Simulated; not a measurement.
An input and the part of its output that reports the observables at the nuclei.

The cell is a structure deposited in the COD, its atoms then relaxed with PBE in this cell.

```yaml
crystal:
  lattice:
    - [4.3042, 0.0, 0.0]
    - [0.0, 7.1505, 0.0]
    - [-1.5029844823, 0.0, 6.116752352]
  atoms:
    - { symbol: Si, position: [0.5, 0.5, 0.5] }
    - { symbol: Si, position: [0.5, 0.0, 0.0] }
    - { symbol: P, position: [0.8865151644, 0.6119877445, 0.1837228615] }
    - { symbol: P, position: [0.1134848356, 0.1119877445, 0.3162771385] }
    - { symbol: P, position: [0.1134848356, 0.3880122555, 0.8162771385] }
    - { symbol: P, position: [0.8865151644, 0.8880122555, 0.6837228615] }
    - { symbol: O, position: [0.6455256112, 0.4877065287, 0.2600662248] }
    - { symbol: O, position: [0.3544743888, 0.9877065287, 0.2399337752] }
    - { symbol: O, position: [0.3544743888, 0.5122934713, 0.7399337752] }
    - { symbol: O, position: [0.6455256112, 0.0122934713, 0.7600662248] }
    - { symbol: O, position: [0.7369954227, 0.7945792432, 0.0905643496] }
    - { symbol: O, position: [0.2630045773, 0.2945792432, 0.4094356504] }
    - { symbol: O, position: [0.2630045773, 0.2054207568, 0.9094356504] }
    - { symbol: O, position: [0.7369954227, 0.7054207568, 0.5905643496] }
    - { symbol: O, position: [0.1898826114, 0.6460251092, 0.3628386519] }
    - { symbol: O, position: [0.8101173886, 0.1460251092, 0.1371613481] }
    - { symbol: O, position: [0.8101173886, 0.3539748908, 0.6371613481] }
    - { symbol: O, position: [0.1898826114, 0.8539748908, 0.8628386519] }
    - { symbol: O, position: [0.0, 0.5, 0.0] }
    - { symbol: O, position: [0.0, 0.0, 0.5] }
kpoints:
  mp_grid: { grid: [6, 3, 4] }
scf:
  occupations: { method: fermi_dirac, width: 0.02 }
hamiltonian:
  xc: r2scan
  pseudopotentials: { kind: paw, frozen_core: stored }
output:
  forces: true
  stress: true
  populations: true
  efg: { quadrupole_moments_barn: { O: -0.02558 } }
  write_density: true
  write_potential: true
  elf: true
  volumetric_format: npy
```

```sh
dft run input.yaml --threads 1 --pin off --max-ram 3072MiB --backend cpu --events-out ev --progress --plain --runs-dir out
```

Of the output, the block on the nuclei alone is shown; the set-up, the SCF iterations, energies, forces and stress are cut. One atom of each set with nearly equal values is shown.

```
--- PAW observables at the nuclei: V_zz in 10²¹ V/m², potentials from the cell's mean, atoms counted from 1 ---
  atom   1  Si V_zz =    +2.887565   η = 0.3047   by run symmetry: allowed
            electrostatic potential = -1355.476495 V   contact ρ = none
  atom   3  P  V_zz =    +4.956968   η = 0.2167   by run symmetry: allowed
            electrostatic potential = -1489.472618 V   contact ρ = none
  atom   7  O  V_zz =   +12.661971   η = 0.4520   by run symmetry: allowed   C_q = -7.8317 MHz
            electrostatic potential = -622.766824 V   contact ρ = none
  atom  11  O  V_zz =   +14.449169   η = 0.1417   by run symmetry: allowed   C_q = -8.9371 MHz
            electrostatic potential = -622.573998 V   contact ρ = none
  atom  15  O  V_zz =   +12.990704   η = 0.3412   by run symmetry: allowed   C_q = -8.0350 MHz
            electrostatic potential = -622.804543 V   contact ρ = none
  atom  19  O  V_zz =   +17.738681   η = 0.0424   by run symmetry: allowed   C_q = -10.9718 MHz
            electrostatic potential = -621.442175 V   contact ρ = none
```

Hardware: 1 thread of Intel Xeon 6975P-C (Granite Rapids) (x86_64; 16 cores open to the job, memory cap 3.0 GiB, no GPU), a shared host with a load of 0.9 a core. Wall time 53 s, CPU time 53 s, peak memory 0.98 GiB.

The largest force is 0.5 eV/Å, so the atoms aren't at the calculated equilibrium and relaxing them would move these values.
